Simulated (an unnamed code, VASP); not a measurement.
One calculation of SiW, two programs

The input INCAR:

```
SYSTEM = SiW
ALGO = Normal ; EDIFF = 1E-7
EDIFFG = -0.05 ; ENCUT = 600
GGA = PE ; IBRION = 2
ISIF = 3 ; ISMEAR = 0
LASPH = .True. ; LCHARG = .False.
LREAL = .False. ; LWAVE = .False.
NELM = 60 ; NSW = 100
PREC = Accurate ; SIGMA = 0.1
```

The input KPOINTS:

```
k-points
0
Gamma
  6 6 6
  0 0 0
```

POSCAR

```
SiW
1.0
    0.0000000000      2.6254380617      2.6254380617
    2.6254380617      0.0000000000      2.6254380617
    2.6254380617      2.6254380617      0.0000000000
W Si
1 1
Direct
    0.0000000000      0.0000000000      0.0000000000
    0.2500000000      0.2500000000      0.2500000000
```

Input for the unnamed code:

```yaml
crystal:
  lattice:
    - [0.0, 2.6254380617, 2.6254380617]
    - [2.6254380617, 0.0, 2.6254380617]
    - [2.6254380617, 2.6254380617, 0.0]
  atoms:
    - { symbol: W, position: [0.0, 0.0, 0.0] }
    - { symbol: Si, position: [0.25, 0.25, 0.25] }
basis:
  ecutwfc: 420
kpoints:
  mp_grid: { grid: [6, 6, 6] }
hamiltonian:
  xc: pbe
scf:
  occupations: { method: gaussian, width: 0.1 }
output:
  forces: true
  stress: true
  eigenvalues: true
relax:
  adjacent_minimum: "off"
  f_tol: 0.05
  max_steps: 80
  cell: { stress_tol: 0.5 }
```

The cell was built by a generator and needn't be a form met in nature.

Alike in both runs: task relaxation of cell and atoms; functional PBE; k mesh 6 × 6 × 6; occupations gaussian, width 0.1 eV; no spin polarisation.

|  | VASP | unnamed code |
| --- | --- | --- |
| version | VASP 6.6.1 | unnamed code |
| potentials or method | VASP PAW PBE potentials, release 64 (W_sv, Si) | scalar-relativistic, plane waves, PAW |
| plane-wave cutoff (eV) | 600 | 420 |
| valence electrons in the cell | 18 | 18 |

|  | VASP | unnamed code | unnamed code less VASP |
| --- | --- | --- | --- |
| gap on the k mesh at the Fermi level, each at its own relaxed structure (eV) | none | none | - |
| relaxed volume (Å³/atom) | 21.78 | 21.73 | -0.052 |
| relaxed cell length with the largest relative difference (Å) | 3.950 | 3.946 | -0.0031 |
| energy change over the relaxation (meV/atom) | -287 | -285 | +1.5 |

A gap of «none» marks a metal or a gap that the smearing closes.

Caveats: the volume moved by over 15 % (VASP). Spin-orbit coupling is left out, which matters for the levels of W.

Time and hardware:

|  | unnamed code | VASP |
| --- | --- | --- |
| wall time | 7.8 s | not given |
| run on | 1 thread | 1 core |
| processor | Intel Xeon at 2.7 GHz | Intel Xeon Platinum 8259CL (Skylake/Cascade Lake) |
| launch command | `dft run input.yaml --threads 1 --pin off --max-ram 2560MiB --backend cpu --events-out ev --progress --plain --runs-dir out` | `mpirun -np 1 vasp_std > vasp.out` |

Each run was timed once on a shared host, so it is rough. The unnamed code's time covers its whole relaxation, of 5 steps. The unnamed code was a development build. These times show the scale of the cost.
